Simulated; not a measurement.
An input:

```yaml
crystal:
  lattice:
    - [-1.5336721741, 1.5336721741, 1.5336721741]
    - [1.5336721741, -1.5336721741, 1.5336721741]
    - [1.5336721741, 1.5336721741, -1.5336721741]
  atoms:
    - { symbol: Zn, position: [0.0, 0.0, 0.0] }
hamiltonian:
  xc: r2scan
  pseudopotentials:
    kind: paw_fr
    paw:
      Zn: "pseudopotentials/Zn.paw"
basis:
  ecutwfc: 500
  fft_grid_basis: typed
kpoints:
  mp_grid: { grid: [14, 14, 14], shift: [0, 0, 0] }
magnetization:
  noncollinear: true
  spin_orbit: true
scf:
  occupations: { method: fermi_dirac, width: 0.1 }
output:
  write_density: true
  write_potential: true
  elf: true
  volumetric_format: npy
```

Output

```
Engine: dft, x86_64-unknown-linux-gnu
Pseudopotentials: kind: paw_fr
Pseudopotential: Zn, paw_fr, valence charge 12, recommended cutoff 500 eV (meta_gga) 
Functional definition: r2SCAN
  parameter k0 = 0.174
  parameter k1 = 0.065
  parameter a1 = 4.9479
  exchange = r2scan_x(k0 = k0, k1 = k1, a1 = a1)
  correlation = r2scan_c
non-collinear run that drives no moment, with spin-orbit: no starting moment large enough to seed its density (crystal.atoms[].spin), no starting occupations that ask for one, no magnetisation constraint and no magnetic field, so the semilocal B_xc is pinned to zero
Crystal: 1 atoms, lattice volume = 14.430 Å³
Basis set: ecut = 500 eV, 369 PW (Γ), exchange–correlation on 80×80×80 points (64 copies of the dense FFT grid, shifted against one another)
Bands: 20, of which v1, the nominal top of the filled ones, is band 12 counted from 1 (11 counted from 0)
Symmetry: 48 space group operations + 48 with time reversal
Magnetic group: BNS 229.141 (UNI 1643), of the structure as read, at distance tolerance 2.4e-5 Å
k-points: 104 of 2744
Projection manifold: j_resolved (fully-relativistic pseudo-atomic orbitals)
Non-local potential: Zn, projectors of the file, l = 0: 2, l = 1: 4, l = 2: 6, l = 3: 2
PAW form: soft (Blöchl's): semilocal exchange-correlation on the pseudo side does not see the compensation charge
PAW frozen core: Zn, regenerated for the run's functional (the file was generated under x = pbe(κ = 0.804, μ = 0.2195149727645171), c = pbe(β = 0.06672455060314922))
PAW one-centre angular grid: Zn, 590 points (default); XC on 297 of its mesh's 2673 points in the sphere
Initial density: superposition of atomic densities (chi_scale 0.1, normalization cell)
Initial wavefunctions: pseudopotential atomic-orbital guess
Functional: x = r2scan, c = r2scan; τ floored in thin density (d = 2e-4 eV/Å³)
iter 1 solved again at ethr=1.50e-3 eV; its pass at ethr=3.10e-3 eV (dr2=1.80e-1 eV) is discarded
SCF iter   1: F=—  HF=-3323.340379 eV  |F-HF|=—  |Δ(HF+E_count)|=         —  Δρ=3.50e-2  dr2=1.80e-1  dr2_τ=4.92e-4  dr2_m=0.00e0 (ungated)  ethr=1.50e-3  |M|=0.00e0 ∫|m|=0.00e0 μB  |m|>n=0.0e0 m-floor=0.0e0 τ_xc=0.0e0  β_m=0.30  ⟨swp⟩=1.1  Hψ=6999  notcnv=0
SCF iter   2: F=—  HF=-3323.323518 eV  |F-HF|=—  |Δ(HF+E_count)|=   1.69e-2  Δρ=1.83e-2  dr2=3.34e-2  dr2_τ=2.86e-4  dr2_m=0.00e0 (ungated)  ethr=1.50e-3  |M|=0.00e0 ∫|m|=0.00e0 μB  |m|>n=0.0e0 m-floor=0.0e0 τ_xc=0.0e0  β_m=0.37  ⟨swp⟩=3.0  Hψ=1995  notcnv=0
SCF iter   3: F=—  HF=-3323.338816 eV  |F-HF|=—  |Δ(HF+E_count)|=   1.53e-2  Δρ=1.06e-2  dr2=1.09e-2  dr2_τ=3.68e-5  dr2_m=0.00e0 (ungated)  ethr=2.78e-4  |M|=0.00e0 ∫|m|=0.00e0 μB  |m|>n=0.0e0 m-floor=0.0e0 τ_xc=0.0e0  β_m=0.50  ⟨swp⟩=3.0  Hψ=2200  notcnv=0  defer=216
SCF iter   4: F=—  HF=-3323.344678 eV  |F-HF|=—  |Δ(HF+E_count)|=   5.86e-3  Δρ=3.30e-3  dr2=5.45e-4  dr2_τ=1.08e-6  dr2_m=0.00e0 (ungated)  ethr=9.09e-5  |M|=0.00e0 ∫|m|=0.00e0 μB  |m|>n=0.0e0 m-floor=0.0e0 τ_xc=0.0e0  β_m=0.75  ⟨swp⟩=2.1  Hψ=1707  notcnv=0  defer=220
SCF iter   5: F=—  HF=-3323.344947 eV  |F-HF|=—  |Δ(HF+E_count)|=   2.69e-4  Δρ=3.11e-4  dr2=7.87e-6  dr2_τ=3.18e-8  dr2_m=0.00e0 (ungated)  ethr=4.54e-6  |M|=0.00e0 ∫|m|=0.00e0 μB  |m|>n=0.0e0 m-floor=0.0e0 τ_xc=0.0e0  β_m=0.68  ⟨swp⟩=2.4  Hψ=1314  notcnv=0  defer=220
SCF iter   6: F=—  HF=-3323.344961 eV  |F-HF|=—  |Δ(HF+E_count)|=   1.38e-5  Δρ=2.97e-5  dr2=5.41e-8  dr2_τ=3.93e-10  dr2_m=0.00e0 (ungated)  ethr=8.33e-10  |M|=0.00e0 ∫|m|=0.00e0 μB  |m|>n=0.0e0 m-floor=0.0e0 τ_xc=0.0e0  β_m=0.84  ⟨swp⟩=6.0  Hψ=6072  notcnv=0
SCF iter   7: F=-3323.344961 eV  HF=-3323.344961 eV  |F-HF|=2.65e-10  |Δ(HF+E_count)|=   2.23e-7  Δρ=6.11e-6  dr2=3.03e-9  dr2_τ=1.58e-11  dr2_m=0.00e0 (ungated)  ethr=4.51e-10  |M|=0.00e0 ∫|m|=0.00e0 μB  |m|>n=0.0e0 m-floor=0.0e0 τ_xc=0.0e0  ⟨swp⟩=1.9  Hψ=3659  notcnv=0
SCF 1 converged in 7 iterations: F = -3323.344961 eV  dr2 = 3.03e-9
SCF converged after 7 iterations
Magnetization: |M| = 0.0000 μB,  M = (+0.0000, +0.0000, +0.0000) μB
Absolute magnetization: 0.0000 μB (∫|m|)
  site 0: m = (+0.0000, +0.0000, +0.0000) μB, |m| = 0.0000 μB  (R = 1.10 Å)
Free energy (F): -3323.344961 eV
Harris-Foulkes:  -3323.344961 eV  (|F-HF|=2.65e-10)
Internal energy: -3323.335270 eV  (E = F + TS)
E sigma→0 (E₀):  -3323.340115 eV
Entropy (-TS):   -0.009691 eV (-9.691 meV/atom)
Fermi energy:    11.959231 eV
--- Per-component energies (eV) ---
  E_band       = 52.207443
  E_kinetic    = 130.715303
  E_local      = -1501.251524  (includes V_loc(G=0)·N_el)
  E_nonlocal   = 614.032532
  E_hartree    = 632.289408
  E_xc         = -124.642481
  E_vxc        = -54.905726  (∫ρ·V_xc dr)
  E_paw        = -1844.232595  (= ΣΔE_a)
  E_vpaw       = -404.184687  (= ΣTr[D̂ρ^β])
  E_aug_tail   = -0.000064  (compensation charges beyond the density's cutoff)
  E_vtau       = 3.220028  (kinetic-family band-sum trace: ∫τ·v_τ [+ j·A + Jᵃ·Aᵃ] dr)
  E_ewald      = -1230.075244
  E_core_change = -0.170605  (= ΣΔE_core)
  E_smearing   = -0.009691  (= −TS)
  E_closure    = 0.000000  (closes the sum)
  Σ components = -3323.344961   (vs F -3323.344961, Δ=0.00e0)
--- Band table (eV; the first three rows and the last of 104) ---
  k-point 0: bands = ["0.4071", "0.4071", "3.4559", "3.4559", "3.4559", "3.4559", "3.7130", "3.7130", "4.1818", "4.1818", "4.1818", "4.1818", "32.7909", "32.7909", "33.3166", "33.3166", "33.3166", "33.3166", "33.6897", "33.6897"]
  k-point 1: bands = ["0.5841", "0.5841", "3.4508", "3.4508", "3.4746", "3.4746", "3.7256", "3.7256", "4.1653", "4.1653", "4.1848", "4.1848", "30.2310", "30.2310", "31.6712", "31.6712", "32.0761", "32.0761", "32.6257", "32.6257"]
  k-point 2: bands = ["1.1015", "1.1015", "3.4287", "3.4287", "3.5099", "3.5099", "3.7917", "3.7917", "4.1285", "4.1285", "4.1952", "4.1952", "26.2722", "26.2722", "29.6976", "29.6976", "30.2373", "30.2373", "31.2444", "31.2444"]
  k-point 103: bands = ["2.8739", "2.8739", "2.8739", "2.8739", "4.3751", "4.3751", "4.3751", "4.3751", "4.5849", "4.5849", "16.2111", "16.2111", "16.4537", "16.4537", "16.4537", "16.4537", "20.7899", "20.7899", "20.7899", "20.7899"]
```

Launched by

```sh
dft run input.yaml --threads 1 --pin off --max-ram 3584MiB --backend cpu --events-out ev --progress --plain --runs-dir out
```

On 1 thread of Intel(R) Xeon(R) Platinum 8259CL CPU @ 2.50GHz (Skylake/Cascade Lake) (shared host) this took about 17 s of wall time and 17 s of CPU time.
